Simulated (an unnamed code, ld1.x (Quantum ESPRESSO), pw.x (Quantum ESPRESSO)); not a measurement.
## Equation-of-state test of one TM potential (Al (Z = 13))

ld1.x (Quantum ESPRESSO) 7.5 input, shortened:

```
&input
   title='Al', zed=13., rel=1, dft='PBE', iswitch=3,
   config='[Ne] 3s1.75 3p1.25 3d-2'
 /
 &inputp
   pseudotype=2, tm=.true., lloc=2,
   nlcc=.true., new_core_ps=.true., rcore=1.85
 /
3
3S  1  0   1.75   0.00  2.20  2.20  0.0
3P  2  1   1.25   0.00  2.25  2.25  0.0
3D  3  2  -2.00  -0.20  2.10  2.10  0.0
 &test
   configts(1)='3s1.75 3p1.25'
 /
```

Atomic tests: cutoffs needed: 8 Ry and 25 Ry (the cutoffs (Ry, on a coarse ladder) from which the occupation-weighted sum of valence levels, in a spherical-Bessel basis at the reference potential, stays within 10 and 1 mRy of its value at 400 Ry); ghost test: no extra level below or beside the all-electron valence levels (s, p, d, f tested) (spherical-Bessel basis up to 400 Ry, 20 bohr box); largest excitation error: +47 meV (all-electron minus pseudo) for 3s1 3p0, out of 7 test configurations.

Crystal test: bcc Al in pw.x 7.5, no spin, 14³ k-points, Fermi–Dirac smearing 0.01 Ry, cutoffs 50/200 Ry. The reference is all-electron LAPW (unnamed code) with the same functional, mesh and smearing; V0 and B0 come from Birch–Murnaghan fits to the pressures at five volumes. Errors are pseudo minus all-electron; Δ is the rms difference of the E(V) curves that follow from these fits, minima aligned, over ±6 % about the mean V0. Mesh and smearing are coarse, so the numbers serve the comparison and aren't converged zero-temperature values; the lattice is a test structure that the element need not adopt.

| V (Å³/atom) | P all-electron (GPa) | P pseudo (GPa) |
| --- | --- | --- |
| 16.098 | 4.02 | 3.16 |
| 16.521 | 1.91 | 1.14 |
| 16.945 | 0.07 | -0.64 |
| 17.369 | -1.53 | -2.18 |
| 17.792 | -2.94 | -3.53 |

All-electron: a0 = 3.237 Å (V0 = 16.96 Å³/atom), B0 = 68.4 GPa.

Pseudopotential: mean pressure error (GPa): -0.72; a0 (Å): 3.226; a0 error (%): -0.35; B0 error (%): +0.7; Δ (meV/atom): 2.7.

**Question.** At the middle volume, how do free energy and pressure move when the wave cutoff is lowered (ecutrho kept at four times it)?

**Answer.**

```
cutoff (Ry)  shift of F (meV/atom)  shift of P (GPa)
         22                  +11.7             -0.36
         30                   +1.3             -0.04
         40                   +0.8             -0.01
```

Input at the middle volume:

```
&control
  calculation='scf', prefix='x', pseudo_dir='./', outdir='./tmp', tstress=.true., disk_io='none'
/
&system
  ibrav=0, nat=1, ntyp=1, ecutwfc=50, ecutrho=200, nbnd=8,
  occupations='smearing', smearing='fd', degauss=0.01
/
&electrons
  conv_thr=1e-09, mixing_beta=0.4, electron_maxstep=70
/
ATOMIC_SPECIES
Al 1.0 Al.UPF
CELL_PARAMETERS angstrom
  -1.61805716 1.61805716 1.61805716
  1.61805716 -1.61805716 1.61805716
  1.61805716 1.61805716 -1.61805716
ATOMIC_POSITIONS crystal
Al 0.0000 0.0000 0.0000
K_POINTS automatic
14 14 14 0 0 0
```

```bash
pw.x < Al.scf.in > Al.scf.out
```

Lines of the output:

```
Message from routine setup:
     using ibrav=0 with symmetry is DISCOURAGED, use correct ibrav instead
     lattice parameter (alat)  =       5.2961  a.u.
     unit-cell volume          =     114.3505 (a.u.)^3
     number of electrons       =         3.00
     number of Kohn-Sham states=            8
     kinetic-energy cutoff     =      50.0000  Ry
     charge density cutoff     =     200.0000  Ry
     scf convergence threshold =      1.0E-09
     Exchange-correlation= PBE
     number of k points=   104  Fermi-Dirac smearing, width (Ry)=  0.0100
     iteration #  1     ecut=    50.00 Ry     beta= 0.40
     total energy              =      -4.89215027 Ry
     estimated scf accuracy    <       0.00467823 Ry
     iteration #  2     ecut=    50.00 Ry     beta= 0.40
     total energy              =      -4.89152179 Ry
     estimated scf accuracy    <       0.00146647 Ry
     iteration #  3     ecut=    50.00 Ry     beta= 0.40
     total energy              =      -4.89158395 Ry
     estimated scf accuracy    <       0.00000117 Ry
     iteration #  4     ecut=    50.00 Ry     beta= 0.40
     total energy              =      -4.89158691 Ry
     estimated scf accuracy    <       0.00000003 Ry
     iteration #  5     ecut=    50.00 Ry     beta= 0.40
     total energy              =      -4.89158691 Ry
     estimated scf accuracy    <          8.7E-09 Ry
     iteration #  6     ecut=    50.00 Ry     beta= 0.40
     the Fermi energy is     7.6376 ev
!    total energy              =      -4.89158691 Ry
     estimated scf accuracy    <          2.8E-11 Ry
     smearing contrib. (-TS)   =      -0.00173664 Ry
     The total energy is F=E-TS. E is the sum of the following terms:
     one-electron contribution =       2.87248121 Ry
     hartree contribution      =       0.00462977 Ry
     xc contribution           =      -2.41109520 Ry
     ewald contribution        =      -5.35586604 Ry
     convergence has been achieved in   6 iterations
          total   stress  (Ry/bohr**3)                   (kbar)     P=       -6.35
     Message from routine punch:
     Nothing written, as per user request (disk_io='none')
```

The run at the middle volume (104 k-points, 6 iterations) took about 5.6 s on one core of a shared host (Neoverse-V1, 32 threads, 247 GiB, load 31).
